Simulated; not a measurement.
Steps from a short run of molecular dynamics on a 2×2×2 supercell (16 atoms) of MgO (zincblende), relaxed with r2SCAN; forces from PBEsol in a PAW code, 4×4×4 mesh, Fermi-Dirac smearing of 0.069 eV, a Langevin thermostat at fixed volume, set at 800 K. Spin polarisation is off, nuclei are classical, and the run is far too short for thermal averages. The structure comes from a prototype and may be hypothetical.

Cell vectors in Å:
```
0.0000 4.5640 4.5640
4.5640 0.0000 4.5640
4.5640 4.5640 0.0000
```

Q: At 9 fs the positions in Å are
```
Mg   0.016  -0.007  -0.043
O    1.092   1.161   1.175
Mg   2.226   2.257  -0.057
O    3.389   3.432   1.224
Mg   2.289  -0.048   2.297
O    3.469   1.078   3.419
Mg   4.696   2.319   2.268
O    5.704   3.466   3.466
Mg  -0.014   2.229   2.281
O    1.059   3.446   3.397
Mg   2.326   4.601   2.301
O    3.355   5.724   3.394
Mg   2.266   2.314   4.590
O    3.507   3.452   5.757
Mg   4.544   4.574   4.524
O    5.699   5.696   5.682
```
What are the forces, and how far does the free energy (smearing included) lie above that of step 0, with the atoms on their sites?

A: 40.0 meV an atom; forces in eV/Å:
```
Mg  -0.621  -0.041   0.992
O    0.722  -0.858  -0.540
Mg   0.397   0.469   1.527
O    0.675  -0.456  -0.882
Mg   0.346   1.009  -0.099
O   -0.445   1.163  -0.132
Mg  -1.703  -0.460   0.098
O    0.099  -0.264  -0.515
Mg   0.129   0.722   0.201
O    1.178  -0.512   0.237
Mg  -1.240  -0.878  -0.634
O    0.626   0.077   0.624
Mg   0.567  -0.235  -0.723
O   -1.056  -0.324  -0.748
Mg  -0.040   0.322   0.646
O    0.366   0.265  -0.053
```

Q: At 24 fs the positions in Å are
```
Mg   0.005  -0.039   0.013
O    1.105   1.102   1.126
Mg   2.221   2.250  -0.048
O    3.376   3.415   1.268
Mg   2.299  -0.019   2.307
O    3.536   1.149   3.366
Mg   4.743   2.316   2.240
O    5.679   3.501   3.424
Mg  -0.051   2.196   2.300
O    1.043   3.419   3.356
Mg   2.252   4.616   2.286
O    3.341   5.696   3.402
Mg   2.252   2.352   4.558
O    3.542   3.478   5.773
Mg   4.502   4.619   4.525
O    5.720   5.727   5.662
```
What are the forces, and how far does the free energy (smearing included) lie above that of step 0, with the atoms on their sites?

A: 46.3 meV an atom; forces in eV/Å:
```
Mg  -0.886   0.099  -0.103
O    0.407  -0.129   0.253
Mg   0.022   0.786   1.264
O    0.502  -0.240  -1.261
Mg   0.611   0.957  -0.119
O   -0.614   0.313   0.561
Mg  -2.108  -0.075   0.462
O    0.543  -0.265   0.198
Mg   0.593   0.556  -0.556
O    0.795  -0.203   0.757
Mg  -0.641  -1.123  -0.465
O    0.144   0.292   0.389
Mg   1.110  -0.259  -0.721
O   -1.369  -0.511  -0.743
Mg   0.539  -0.294   0.561
O    0.353   0.096  -0.477
```

Q: At 27 fs the positions in Å are
```
Mg  -0.003  -0.042   0.036
O    1.125   1.086   1.116
Mg   2.225   2.254  -0.027
O    3.384   3.415   1.254
Mg   2.301   0.004   2.304
O    3.549   1.172   3.377
Mg   4.716   2.314   2.233
O    5.686   3.506   3.409
Mg  -0.057   2.186   2.296
O    1.058   3.412   3.354
Mg   2.216   4.606   2.275
O    3.353   5.685   3.403
Mg   2.250   2.363   4.540
O    3.526   3.474   5.768
Mg   4.498   4.636   4.532
O    5.724   5.747   5.664
```
What are the forces, and how far does the free energy (smearing included) lie above that of step 0, with the atoms on their sites?

A: 36.0 meV an atom; forces in eV/Å:
```
Mg  -0.709   0.061  -0.461
O    0.208   0.117   0.397
Mg   0.046   0.736   0.740
O    0.202  -0.146  -1.105
Mg   0.676   0.664   0.000
O   -0.740   0.073   0.527
Mg  -1.657   0.137   0.651
O    0.421  -0.260   0.392
Mg   0.600   0.642  -0.595
O    0.375  -0.147   0.692
Mg  -0.159  -0.859  -0.267
O   -0.251   0.318   0.262
Mg   1.175  -0.299  -0.454
O   -1.113  -0.422  -0.678
Mg   0.681  -0.586   0.482
O    0.247  -0.029  -0.584
```

Q: At 30 fs the positions in Å are
```
Mg  -0.015  -0.042   0.058
O    1.148   1.072   1.110
Mg   2.227   2.263   0.000
O    3.389   3.415   1.234
Mg   2.303   0.029   2.304
O    3.555   1.192   3.396
Mg   4.686   2.309   2.225
O    5.688   3.515   3.397
Mg  -0.064   2.177   2.289
O    1.074   3.407   3.357
Mg   2.176   4.596   2.265
O    3.365   5.679   3.401
Mg   2.251   2.371   4.521
O    3.510   3.472   5.761
Mg   4.499   4.650   4.538
O    5.728   5.768   5.664
```
What are the forces, and how far does the free energy (smearing included) lie above that of step 0, with the atoms on their sites?

A: 30.6 meV an atom; forces in eV/Å:
```
Mg  -0.462   0.060  -0.753
O   -0.051   0.349   0.466
Mg   0.061   0.640   0.158
O   -0.099  -0.064  -0.848
Mg   0.741   0.290   0.108
O   -0.804  -0.117   0.429
Mg  -1.199   0.382   0.844
O    0.342  -0.325   0.512
Mg   0.596   0.746  -0.594
O   -0.059  -0.124   0.567
Mg   0.358  -0.589  -0.090
O   -0.611   0.313   0.186
Mg   1.219  -0.299  -0.150
O   -0.858  -0.323  -0.579
Mg   0.698  -0.775   0.395
O    0.126  -0.165  -0.651
```

Q: At 36 fs the positions in Å are
```
Mg  -0.046  -0.030   0.095
O    1.207   1.049   1.108
Mg   2.246   2.302   0.040
O    3.399   3.419   1.176
Mg   2.304   0.082   2.315
O    3.554   1.223   3.441
Mg   4.624   2.300   2.220
O    5.689   3.532   3.370
Mg  -0.071   2.167   2.267
O    1.091   3.413   3.369
Mg   2.098   4.568   2.245
O    3.378   5.667   3.391
Mg   2.269   2.377   4.480
O    3.454   3.461   5.725
Mg   4.500   4.645   4.544
O    5.742   5.809   5.658
```
What are the forces, and how far does the free energy (smearing included) lie above that of step 0, with the atoms on their sites?

A: 34.3 meV an atom; forces in eV/Å:
```
Mg   0.347   0.192  -1.108
O   -0.746   0.916   0.250
Mg  -0.094   0.092  -0.861
O   -0.602  -0.025   0.000
Mg   0.919  -0.551   0.207
O   -0.757  -0.385   0.072
Mg  -0.263   0.687   0.816
O    0.203  -0.472   0.768
Mg   0.434   0.852  -0.442
O   -0.771  -0.284   0.265
Mg   1.250   0.104   0.059
O   -0.920   0.299   0.100
Mg   0.870  -0.182   0.468
O   -0.159  -0.114  -0.134
Mg   0.593  -0.647   0.174
O   -0.304  -0.484  -0.632
```

Q: At 39 fs the positions in Å are
```
Mg  -0.064  -0.025   0.108
O    1.227   1.038   1.116
Mg   2.258   2.322   0.050
O    3.400   3.427   1.141
Mg   2.305   0.101   2.319
O    3.549   1.240   3.464
Mg   4.596   2.304   2.222
O    5.690   3.544   3.358
Mg  -0.071   2.165   2.248
O    1.101   3.414   3.377
Mg   2.066   4.549   2.232
O    3.379   5.667   3.383
Mg   2.277   2.388   4.463
O    3.426   3.451   5.705
Mg   4.506   4.638   4.550
O    5.753   5.815   5.654
```
What are the forces, and how far does the free energy (smearing included) lie above that of step 0, with the atoms on their sites?

A: 45.0 meV an atom; forces in eV/Å:
```
Mg   0.828   0.407  -1.314
O   -1.006   1.253  -0.060
Mg  -0.301  -0.312  -1.251
O   -0.768  -0.166   0.545
Mg   1.046  -0.867   0.310
O   -0.652  -0.530  -0.172
Mg   0.183   0.687   0.652
O    0.123  -0.581   0.885
Mg   0.309   0.813  -0.246
O   -1.147  -0.316   0.084
Mg   1.609   0.476   0.132
O   -0.880   0.215   0.140
Mg   0.639  -0.270   0.773
O    0.200   0.069   0.116
Mg   0.419  -0.445  -0.056
O   -0.602  -0.434  -0.538
```

The PBEsol dynamics run behind this (16 atoms in its input) took 6.7 min of wall time on 4 threads (processor not recorded). Launch command: `dft run input.yaml --threads 4 --pin off --max-ram 3686MiB --backend cpu --events-out ev --progress --plain --runs-dir out`. The program was a development build.
